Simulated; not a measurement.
# AgBr (rocksalt type): maximally localised Wannier functions, part 2 of 2

Where do the localised orbitals of AgBr (rocksalt type) sit, how far are they spread, and how do the settings change that? The runs, in order: PBE, anion s p, 6×6×6; PBE, anion s p, 4×4×4; PBE, anion s p, 8×8×8; PBE, anion p, 6×6×6; PBE, metal d and anion p, 6×6×6; PBE, metal d, 6×6×6; r2SCAN, anion s p, 6×6×6; r2SCAN, anion p, 6×6×6; r2SCAN, metal d, 6×6×6; HSE06, anion s p, 6×6×6 (level, trial orbitals, Wannier mesh).

Plane waves, PAW. Earlier steps stand in the parts before.

## (7) PBE, metal d, 6×6×6

Contents of input.yaml:

```yaml
crystal:
  lattice:
    - [0.0, 2.8927333105, 2.8927333105]
    - [2.8927333105, 0.0, 2.8927333105]
    - [2.8927333105, 2.8927333105, 0.0]
  atoms:
    - { symbol: Ag, position: [0.0, 0.0, 0.0] }
    - { symbol: Br, position: [0.5, 0.5, 0.5] }
kpoints:
  mp_grid: { grid: [6, 6, 6] }
  band_path:
    path:
      - [[0.0, 0.0, 0.0], [0.5, -1.188821792622e-34, 0.5], [0.625, 0.25, 0.625]]
      - [[0.375, 0.375, 0.75], [0.0, 0.0, 0.0], [0.5, 0.5, 0.5], [0.5, 0.25, 0.75], [0.5, -1.188821792622e-34, 0.5]]
    npoints: 10
hamiltonian:
  xc: pbe
scf:
  occupations: { method: fixed }
  n_extra_bands: 6
output:
  forces: false
  stress: false
  eigenvalues: true
  wannier:
    kmesh: [6, 6, 6]
    projections: [{ species: Ag, l: d }]
    minimise: true
    write_hr: true
    conv_tol: 1.0e-08
    max_iter: 3000
  write_density: true
  write_potential: true
  elf: true
  volumetric_format: npy
```

The run is started by

```sh
dft run input.yaml --threads 4 --pin off --max-ram 3686MiB --backend cpu --events-out ev --progress --plain --runs-dir out
```

What it wrote, shortened:

```text
Warning: RAYON_NUM_THREADS=4 ignored (pool sized by the plan → 4); use --threads N
scf.n_extra_bands = 6 over 13 filled bands (N_el = 26.0): the run solves 19 bands
[...]
Pseudopotentials: kind: paw
Pseudopotential: Ag, paw, valence charge 19, recommended cutoff 420 eV (normal), Ag.paw
Pseudopotential: Br, paw, valence charge 7, recommended cutoff 420 eV (normal), Br.paw
Functional definition: PBE
[...]
Crystal: 2 atoms, lattice volume = 48.412 Å³
Basis set: ecut = 420 eV, 941 PW (Γ)
Bands: 19, of which v1, the nominal top of the filled ones, is band 13 counted from 1 (12 counted from 0)
Symmetry: 48 space group operations
Space group: Fm-3m (ITA 225), of the structure as read, at distance tolerance 3.6e-5 Å
k-points: 16 of 216
[...]
SCF iter   1: F=—  HF=-10374.358244 eV  |F-HF|=—  |Δ(HF+E_count)|=         —  Δρ=3.19e-4  dr2=2.64e-5  ethr=1.77e-3  ⟨swp⟩=5.0  Hψ=1225  notcnv=0  defer=60
[...]
SCF iter   6: F=-10374.360003 eV  HF=-10374.360003 eV  |F-HF|=7.69e-10  |Δ(HF+E_count)|=   4.87e-9  Δρ=2.66e-6  dr2=2.91e-9  ethr=1.28e-10  ⟨swp⟩=7.2  Hψ=1399  notcnv=0
[...]
NSCF: frozen V_eff on 62 k-points
NSCF: frozen V_eff on 19 k-points
the Wannier pass solved 19 of the 216 points of its mesh, and has the states at the others by symmetry: states obtained by the crystal's operations at points that were solved too leave a residual of 3.94e-13 eV (read by the count's bands and the next), within 4.17e-6 eV
SCF converged after 6 iterations
Free energy (F): -10374.360003 eV
[...]
E sigma→0 (E₀):  -10374.360003 eV
Fermi energy:    7.816818 eV
[...]
--- Band table (eV; the first three rows and the last of 16) ---
  k-point 0: bands = ["-82.2002", "-45.7308", "-45.7308", "-45.7308", "-7.1154", "5.1163", "5.1163", "5.1169", "5.1169", "5.1169", "5.9667", "5.9667", "5.9667", "8.4945", "17.7462", "17.7462", "17.7462", "19.0036", "19.5107"]
[...]
Wannier search: line search 1 of at most 3000: gauge-dependent spread (as the search counts it) 0.1513375 Å², largest recent change 1.4e-2 Å² and fall left 1.4e-6 Å² against conv_tol 1.0e-8 Å², 0 stops escaped
```

Wall time 1.9 s (4 threads of AMD EPYC 7R43 (Zen 3), shared host); peak memory 0.39 GiB.

wannier.win names the bands that the functions span: combinations of 6-13 (counted from 1; 13 are filled). Combinations are drawn from entangled bands, so such a model needn't follow any one band.

The head of wannier.spreads.toml:

```toml
omega_i_ang2 = 8.466116468878123
omega_d_ang2 = 0.0000000000000000000001639100109953181
omega_od_ang2 = 0.14515233959692167
omega_total_ang2 = 8.611268808475046
least_projectability = 0.8524674269366292
b_vectors_match_mmn = true
n_iter = 25
converged = true
rejected_fitted_steps = 0
```

The functions (centres in Å, on-site energies from the top of the filled bands):

| n | x | y | z | spread (Å²) | on-site (eV) | nearest atoms | distance (Å) |
| --- | --- | --- | --- | --- | --- | --- | --- |
| 1 | 0.000 | 0.000 | 0.000 | 2.233 | -2.878 | Ag1 | 0.00 |
| 2 | 0.000 | 0.000 | 0.000 | 1.382 | -2.479 | Ag1 | 0.00 |
| 3 | 0.000 | 0.000 | 0.000 | 1.382 | -2.479 | Ag1 | 0.00 |
| 4 | 0.000 | 0.000 | 0.000 | 2.233 | -2.877 | Ag1 | 0.00 |
| 5 | 0.000 | 0.000 | 0.000 | 1.382 | -2.479 | Ag1 | 0.00 |

## (8) r2SCAN, anion s p, 6×6×6

input.yaml, as its differences from that of step 7:

```diff
@@ -16,3 +16,3 @@
 hamiltonian:
-  xc: pbe
+  xc: r2scan
 scf:
@@ -26,3 +26,3 @@
     kmesh: [6, 6, 6]
-    projections: [{ species: Ag, l: d }]
+    projections: [{ species: Br, l: s }, { species: Br, l: p }]
     minimise: true
@@ -31,5 +31 @@
     max_iter: 3000
-  write_density: true
-  write_potential: true
-  elf: true
-  volumetric_format: npy
```

The run is started by

```sh
dft run input.yaml --threads 4 --pin off --max-ram 3686MiB --backend cpu --events-out ev --progress --plain --runs-dir out
```

What it wrote, shortened:

```text
Warning: RAYON_NUM_THREADS=4 ignored (pool sized by the plan → 4); use --threads N
scf.n_extra_bands = 6 over 13 filled bands (N_el = 26.0): the run solves 19 bands
[...]
[... 1 set-up line as earlier in the session ...]
Pseudopotential: Ag, paw, valence charge 19, recommended cutoff 500 eV (meta_gga), Ag.paw
Pseudopotential: Br, paw, valence charge 7, recommended cutoff 500 eV (meta_gga), Br.paw
Functional definition: r2SCAN
[...]
Crystal: 2 atoms, lattice volume = 48.412 Å³
Basis set: ecut = 500 eV, 1243 PW (Γ), exchange–correlation on 120×120×120 points (64 copies of the dense FFT grid, shifted against one another)
Bands: 19, of which v1, the nominal top of the filled ones, is band 13 counted from 1 (12 counted from 0)
[... 2 set-up lines as earlier in the session ...]
k-points: 16 of 216
[...]
NSCF: frozen V_eff on 62 k-points
NSCF: frozen V_eff on 19 k-points
the Wannier pass solved 19 of the 216 points of its mesh, and has the states at the others by symmetry: states obtained by the crystal's operations at points that were solved too leave a residual of 2.83e-13 eV (read by the count's bands and the next), within 4.17e-6 eV
SCF converged after 6 iterations
Free energy (F): -10397.714096 eV
[...]
E sigma→0 (E₀):  -10397.714096 eV
Fermi energy:    7.485675 eV
[...]
--- Band table (eV; the first three rows and the last of 16) ---
  k-point 0: bands = ["-84.8986", "-47.5797", "-47.5797", "-47.5797", "-7.9238", "4.7814", "4.7814", "4.7814", "4.7931", "4.7931", "5.5741", "5.5741", "5.5741", "8.7782", "17.9326", "17.9326", "17.9326", "19.1341", "20.1077"]
[...]
Wannier search: line search 1 of at most 3000: gauge-dependent spread (as the search counts it) 1.8662831 Å², largest recent change 2.2e-2 Å² and fall left 1.2e-4 Å² against conv_tol 1.0e-8 Å², 0 stops escaped
```

Run time: 2.4 s. Hardware: 4 threads of AMD EPYC 7R43 (Zen 3), shared host; peak memory 0.48 GiB.

wannier.win names the bands that the functions span: 5, combinations of 6-13 (counted from 1; 13 are filled). Combinations are drawn from entangled bands, so such a model needn't follow any one band.

The head of wannier.spreads.toml:

```toml
omega_i_ang2 = 10.07168273765113
omega_d_ang2 = 0.0021304414519292465
omega_od_ang2 = 1.1096974967445168
omega_total_ang2 = 11.183510675847577
least_projectability = 0.8239889657711836
b_vectors_match_mmn = true
n_iter = 33
converged = true
rejected_fitted_steps = 0
```

The functions (centres in Å, on-site energies from the top of the filled bands):

| n | x | y | z | spread (Å²) | on-site (eV) | nearest atoms | distance (Å) |
| --- | --- | --- | --- | --- | --- | --- | --- |
| 1 | 2.618 | 2.618 | 3.167 | 2.796 | -5.793 | Br2 | 0.48 |
| 2 | 3.167 | 3.167 | 3.167 | 2.796 | -5.793 | Br2 | 0.48 |
| 3 | 3.167 | 2.618 | 2.618 | 2.796 | -5.793 | Br2 | 0.48 |
| 4 | 2.618 | 3.167 | 2.618 | 2.796 | -5.793 | Br2 | 0.48 |

## (9) r2SCAN, anion p, 6×6×6

input.yaml, as its differences from that of step 8:

```diff
@@ -26,3 +26,3 @@
     kmesh: [6, 6, 6]
-    projections: [{ species: Br, l: s }, { species: Br, l: p }]
+    projections: [{ species: Br, l: p }]
     minimise: true
```

The run is started by

```sh
dft run input.yaml --threads 4 --pin off --max-ram 3686MiB --backend cpu --events-out ev --progress --plain --runs-dir out
```

What it wrote, shortened:

```text
Warning: RAYON_NUM_THREADS=4 ignored (pool sized by the plan → 4); use --threads N
scf.n_extra_bands = 6 over 13 filled bands (N_el = 26.0): the run solves 19 bands
[...]
[... 4 set-up lines as earlier in the session ...]
[...]
Crystal: 2 atoms, lattice volume = 48.412 Å³
Basis set: ecut = 500 eV, 1243 PW (Γ), exchange–correlation on 120×120×120 points (64 copies of the dense FFT grid, shifted against one another)
Bands: 19, of which v1, the nominal top of the filled ones, is band 13 counted from 1 (12 counted from 0)
[... 2 set-up lines as earlier in the session ...]
k-points: 16 of 216
[...]
NSCF: frozen V_eff on 62 k-points
NSCF: frozen V_eff on 19 k-points
the Wannier pass solved 19 of the 216 points of its mesh, and has the states at the others by symmetry: states obtained by the crystal's operations at points that were solved too leave a residual of 2.83e-13 eV (read by the count's bands and the next), within 4.17e-6 eV
SCF converged after 6 iterations
Free energy (F): -10397.714096 eV
[...]
E sigma→0 (E₀):  -10397.714096 eV
Fermi energy:    7.485675 eV
[...]
--- Band table (eV; the first three rows and the last of 16) ---
  k-point 0: bands = ["-84.8986", "-47.5797", "-47.5797", "-47.5797", "-7.9238", "4.7814", "4.7814", "4.7814", "4.7931", "4.7931", "5.5741", "5.5741", "5.5741", "8.7782", "17.9326", "17.9326", "17.9326", "19.1341", "20.1077"]
[...]
Wannier search: line search 1 of at most 3000: gauge-dependent spread (as the search counts it) 0.2768485 Å², largest recent change 9.8e-3 Å² and fall left 3.7e-6 Å² against conv_tol 1.0e-8 Å², 0 stops escaped
```

It took 2.6 s on 4 threads of AMD EPYC 7R43 (Zen 3), shared host; peak memory 0.47 GiB.

wannier.win names the bands that the functions span: combinations of 6-13 (counted from 1; 13 are filled). Combinations are drawn from entangled bands, so such a model needn't follow any one band.

The head of wannier.spreads.toml:

```toml
omega_i_ang2 = 10.91193968099147
omega_d_ang2 = 0.0000000000000000000006237760448927703
omega_od_ang2 = 0.23463434083519968
omega_total_ang2 = 11.14657402182667
least_projectability = 0.8225379170667904
b_vectors_match_mmn = true
n_iter = 30
converged = true
rejected_fitted_steps = 1
```

The functions (centres in Å, on-site energies from the top of the filled bands):

| n | x | y | z | spread (Å²) | on-site (eV) | nearest atoms | distance (Å) |
| --- | --- | --- | --- | --- | --- | --- | --- |
| 1 | 2.893 | 2.893 | 2.893 | 3.716 | -2.731 | Br2 | 0.00 |
| 2 | 2.893 | 2.893 | 2.893 | 3.716 | -2.731 | Br2 | 0.00 |
| 3 | 2.893 | 2.893 | 2.893 | 3.716 | -2.731 | Br2 | 0.00 |

## (10) r2SCAN, metal d, 6×6×6

input.yaml, as its differences from that of step 9:

```diff
@@ -26,3 +26,3 @@
     kmesh: [6, 6, 6]
-    projections: [{ species: Br, l: p }]
+    projections: [{ species: Ag, l: d }]
     minimise: true
```

The run is started by

```sh
dft run input.yaml --threads 4 --pin off --max-ram 3686MiB --backend cpu --events-out ev --progress --plain --runs-dir out
```

What it wrote, shortened:

```text
Warning: RAYON_NUM_THREADS=4 ignored (pool sized by the plan → 4); use --threads N
scf.n_extra_bands = 6 over 13 filled bands (N_el = 26.0): the run solves 19 bands
[...]
[... 4 set-up lines as earlier in the session ...]
[...]
Crystal: 2 atoms, lattice volume = 48.412 Å³
Basis set: ecut = 500 eV, 1243 PW (Γ), exchange–correlation on 120×120×120 points (64 copies of the dense FFT grid, shifted against one another)
Bands: 19, of which v1, the nominal top of the filled ones, is band 13 counted from 1 (12 counted from 0)
[... 2 set-up lines as earlier in the session ...]
k-points: 16 of 216
[...]
NSCF: frozen V_eff on 62 k-points
NSCF: frozen V_eff on 19 k-points
the Wannier pass solved 19 of the 216 points of its mesh, and has the states at the others by symmetry: states obtained by the crystal's operations at points that were solved too leave a residual of 2.83e-13 eV (read by the count's bands and the next), within 4.17e-6 eV
SCF converged after 6 iterations
Free energy (F): -10397.714096 eV
[...]
E sigma→0 (E₀):  -10397.714096 eV
Fermi energy:    7.485675 eV
[...]
--- Band table (eV; the first three rows and the last of 16) ---
  k-point 0: bands = ["-84.8986", "-47.5797", "-47.5797", "-47.5797", "-7.9238", "4.7814", "4.7814", "4.7814", "4.7931", "4.7931", "5.5741", "5.5741", "5.5741", "8.7782", "17.9326", "17.9326", "17.9326", "19.1341", "20.1077"]
[...]
Wannier search: line search 1 of at most 3000: gauge-dependent spread (as the search counts it) 0.1326852 Å², largest recent change 1.3e-2 Å² and fall left 1.3e-6 Å² against conv_tol 1.0e-8 Å², 0 stops escaped
```

Wall time 2.6 s (4 threads of AMD EPYC 7R43 (Zen 3), shared host); peak memory 0.47 GiB.

wannier.win names the bands that the functions span: combinations of 6-13 (counted from 1; 13 are filled). Combinations are drawn from entangled bands, so such a model needn't follow any one band.

The head of wannier.spreads.toml:

```toml
omega_i_ang2 = 8.194137865250081
omega_d_ang2 = 0.00000000000000000000022944044379805253
omega_od_ang2 = 0.12733737854770313
omega_total_ang2 = 8.321475243797783
least_projectability = 0.8513412909057836
b_vectors_match_mmn = true
n_iter = 24
converged = true
rejected_fitted_steps = 0
```

The functions (centres in Å, on-site energies from the top of the filled bands):

| n | x | y | z | spread (Å²) | on-site (eV) | nearest atoms | distance (Å) |
| --- | --- | --- | --- | --- | --- | --- | --- |
| 1 | 0.000 | 0.000 | 0.000 | 2.153 | -2.863 | Ag1 | 0.00 |
| 2 | 0.000 | 0.000 | 0.000 | 1.339 | -2.482 | Ag1 | 0.00 |
| 3 | 0.000 | 0.000 | 0.000 | 1.339 | -2.482 | Ag1 | 0.00 |
| 4 | 0.000 | 0.000 | 0.000 | 2.153 | -2.863 | Ag1 | 0.00 |
| 5 | 0.000 | 0.000 | 0.000 | 1.339 | -2.482 | Ag1 | 0.00 |

## (11) HSE06, anion s p, 6×6×6

Contents of input.yaml:

```yaml
crystal:
  lattice:
    - [0.0, 2.8927333105, 2.8927333105]
    - [2.8927333105, 0.0, 2.8927333105]
    - [2.8927333105, 2.8927333105, 0.0]
  atoms:
    - { symbol: Ag, position: [0.0, 0.0, 0.0] }
    - { symbol: Br, position: [0.5, 0.5, 0.5] }
kpoints:
  mp_grid: { grid: [6, 6, 6] }
  band_path:
    path:
      - [0.0, 0.0, 0.0]
      - [0.5, 0.0, 0.5]
      - [0.625, 0.25, 0.625]
      - [0.375, 0.375, 0.75]
      - [0.5, 0.5, 0.5]
      - [0.5, 0.25, 0.75]
      - [0.0, 0.0, 0.5]
    npoints: 1
hamiltonian:
  xc: hse06
scf:
  occupations: { method: fixed }
  n_extra_bands: 6
output:
  forces: false
  stress: false
  eigenvalues: true
  wannier:
    kmesh: [6, 6, 6]
    projections: [{ species: Br, l: s }, { species: Br, l: p }]
    minimise: true
    write_hr: true
    conv_tol: 1.0e-08
    max_iter: 3000
```

The run is started by

```sh
dft run input.yaml --threads 4 --pin off --max-ram 3686MiB --backend cpu --events-out ev --progress --plain --runs-dir out
```

What it wrote, shortened:

```text
Warning: RAYON_NUM_THREADS=4 ignored (pool sized by the plan → 4); use --threads N
scf.n_extra_bands = 6 over 13 filled bands (N_el = 26.0): the run solves 19 bands
[...]
[... 3 set-up lines as earlier in the session ...]
Functional definition: HSE06
[...]
davidson cushion auto → on  (no smearing: the cushion is to keep the highest requested band from converging to the state above it; pin scf.eigensolver.cushion to override)
Crystal: 2 atoms, lattice volume = 48.412 Å³
Basis set: ecut = 420 eV, 941 PW (Γ)
Bands: 19, of which v1, the nominal top of the filled ones, is band 13 counted from 1 (12 counted from 0)
[... 2 set-up lines as earlier in the session ...]
k-points: 16 of 216
[...]
hybrid SCF converged: 2 outer / 8 inner (+2 warm-up), last move |dexx| = 2.57e-7 eV, tail = 1.29e-7 eV
Stability not checked: this state was not tested for a lower state beside it, because the functional holds exact exchange (a hybrid, or Hartree-Fock), whose exchange loop this test does not read (fock_operator; see scf.lower_state_search)
Free energy (F): -10379.739871 eV
Frozen-core exchange: fock
[...]
E sigma→0 (E₀):  -10379.739871 eV
Fermi energy:    6.906437 eV
[...]
--- Band table (eV; the first three rows and the last of 16) ---
  k-point 0: bands = ["-87.3781", "-49.6147", "-49.6147", "-49.6147", "-9.0225", "3.6257", "3.6257", "3.6616", "3.6616", "3.6616", "5.1627", "5.1627", "5.1627", "8.9369", "18.2272", "18.2272", "18.2272", "19.3765", "20.4135"]
[...]
Wannier search: line search 1 of at most 3000: gauge-dependent spread (as the search counts it) 1.7211904 Å², largest recent change 4.4e-2 Å² and fall left 1.1e-4 Å² against conv_tol 1.0e-8 Å², 0 stops escaped
WARN: <dir> 104 periodic images of 104 elements of H(R) lie 4.88e-4 to 1.95e-3 Å beyond their element's nearest image, near the 9.77e-4 Å window within which an element is shared among its images; whether they share it moves the interpolated H(k) by 2.4e-2 eV (Frobenius norm, root mean [...]
```

It took 88 s on 4 threads of AMD EPYC 7R43 (Zen 3), shared host; peak memory 1.5 GiB.

wannier.win names the bands that the functions span: 5, combinations of 6-13 (counted from 1; 13 are filled). Combinations are drawn from entangled bands, so such a model needn't follow any one band.

The head of wannier.spreads.toml:

```toml
omega_i_ang2 = 11.310305713394612
omega_d_ang2 = 0.003051642297841121
omega_od_ang2 = 1.0766627311650645
omega_total_ang2 = 12.390020086857518
least_projectability = 0.7753911689501171
b_vectors_match_mmn = true
n_iter = 45
converged = true
rejected_fitted_steps = 0
```

The functions (centres in Å, on-site energies from the top of the filled bands):

| n | x | y | z | spread (Å²) | on-site (eV) | nearest atoms | distance (Å) |
| --- | --- | --- | --- | --- | --- | --- | --- |
| 1 | 2.624 | 2.624 | 2.625 | 3.074 | -5.767 | Br2 | 0.46 |
| 2 | 2.805 | 2.806 | 3.330 | 3.105 | -5.643 | Br2 | 0.45 |
| 3 | 3.330 | 2.805 | 2.805 | 3.105 | -5.644 | Br2 | 0.45 |
| 4 | 2.805 | 3.330 | 2.805 | 3.105 | -5.644 | Br2 | 0.45 |

## (12) Comparison

| run | functions | total spread (Å²) | invariant part (Å²) | mean spread (Å²) | time |
| --- | --- | --- | --- | --- | --- |
| PBE, anion s p, 6×6×6 | 4 | 11.850 | 10.675 | 2.962 | 1.6 s |
| PBE, anion s p, 4×4×4 | 4 | 9.158 | 8.093 | 2.290 | 1.5 s |
| PBE, anion s p, 8×8×8 | 4 | 13.463 | 12.272 | 3.366 | 2.7 s |
| PBE, anion p, 6×6×6 | 3 | 11.788 | 11.490 | 3.929 | 1.7 s |
| PBE, metal d and anion p, 6×6×6 | 8 | 9.794 | 9.522 | 1.224 | 2.4 s |
| PBE, metal d, 6×6×6 | 5 | 8.611 | 8.466 | 1.722 | 1.9 s |
| r2SCAN, anion s p, 6×6×6 | 4 | 11.184 | 10.072 | 2.796 | 2.4 s |
| r2SCAN, anion p, 6×6×6 | 3 | 11.147 | 10.912 | 3.716 | 2.6 s |
| r2SCAN, metal d, 6×6×6 | 5 | 8.321 | 8.194 | 1.664 | 2.6 s |
| HSE06, anion s p, 6×6×6 | 4 | 12.390 | 11.310 | 3.098 | 88 s |

## (13) Results

What follows sums up all 2 parts.

| quantity | value |
| --- | --- |
| total spread, PBE, anion s p, 6×6×6 | 11.85 Å² over 4 functions |
| total spread, PBE, anion s p, 4×4×4 | 9.16 Å² over 4 functions |
| total spread, PBE, anion s p, 8×8×8 | 13.46 Å² over 4 functions |
| total spread, PBE, anion p, 6×6×6 | 11.79 Å² over 3 functions |
| total spread, PBE, metal d and anion p, 6×6×6 | 9.79 Å² over 8 functions |
| total spread, PBE, metal d, 6×6×6 | 8.61 Å² over 5 functions |
| total spread, r2SCAN, anion s p, 6×6×6 | 11.18 Å² over 4 functions |
| total spread, r2SCAN, anion p, 6×6×6 | 11.15 Å² over 3 functions |
| total spread, r2SCAN, metal d, 6×6×6 | 8.32 Å² over 5 functions |
| total spread, HSE06, anion s p, 6×6×6 | 12.39 Å² over 4 functions |
| centres of the first set | 0.47 Å from the nearest atom |

What this shows: With PBE, anion s p, 6×6×6 the 4 functions move off the atoms, with a mean spread of 2.96 Å²; 90 % of the total is gauge invariant. The total spread goes from 9.16 Å² on 4×4×4 to 13.46 Å² on 8×8×8: finite differences in k understate it on coarse meshes. On one set and mesh the functional gives 11.85 (PBE), 11.18 (r2SCAN), 12.39 (HSE06) Å².
